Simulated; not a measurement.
Method: DFT PBE, scalar-relativistic, plane waves, PAW. Settings: cutoff 420 eV, Γ-centred meshes spaced at most about 0.3 Å⁻¹, and about 0.25 Å⁻¹ or finer for metals (2π included), Gaussian smearing. No spin polarisation in the final relaxations.

Temperature and zero-point effects are left out. All come from trial cells, and lower structures may exist.

Problem. Order these relaxed structures of Ti2AlN3 by energy, lowest first, with the energy over the lowest of them.
A.

```xyz
6
Lattice="-1.4710 2.1032 4.4878 1.4710 -2.1032 4.4878 1.4710 2.1032 -4.4878" Properties=species:S:1:pos:R:3 pbc="T T T"
Ti    0.0000    0.0000    2.9907
Ti    0.0000    0.0000    5.9848
Al    0.0000    0.0000    0.0000
N     0.0000    2.1032    0.0000
N     0.0000    2.1032    3.0987
N     1.4710    0.0000    1.3891
```

B.

```xyz
6
Lattice="-1.4726 1.4726 6.4100 1.4726 -1.4726 6.4100 1.4726 1.4726 -6.4100" Properties=species:S:1:pos:R:3 pbc="T T T"
Ti    0.0000    0.0000    8.5986
Ti    0.0000    0.0000    4.2214
Al    0.0000    0.0000    0.0000
N     0.0000    0.0000    2.0496
N     0.0000    0.0000   10.7705
N     0.0000    0.0000    6.4100
```

Solution. B (0 meV/atom), A (24 meV/atom). Forms: B Ti and Al ordered on rock salt sites, I4/mmm; A Ti and Al ordered on rock salt sites, Immm. Counting N atoms around Al and Ti (those within 1.25 times the shortest such distance or 1.15 times the sum of covalent radii): B has Ti 6, Al 6; A has Ti 6, Al 6.

Cells relaxed within their symmetry can be saddle points. Some candidate types were left out of the draw beforehand, so a known form may be missing.

Run times: of two of the runs behind this (PBE cell relaxation; inputs of 6 atoms), the shorter took 6.5 min of wall time and the longer 12 min, on one thread of Intel Xeon at 2.5 GHz (Skylake/Cascade Lake). Launch command: `dft run input.yaml --threads 1 --pin off --max-ram 2560MiB --backend cpu --events-out ev --progress --plain --runs-dir out`. The hosts were shared, so the times are rough. The program was a development build.
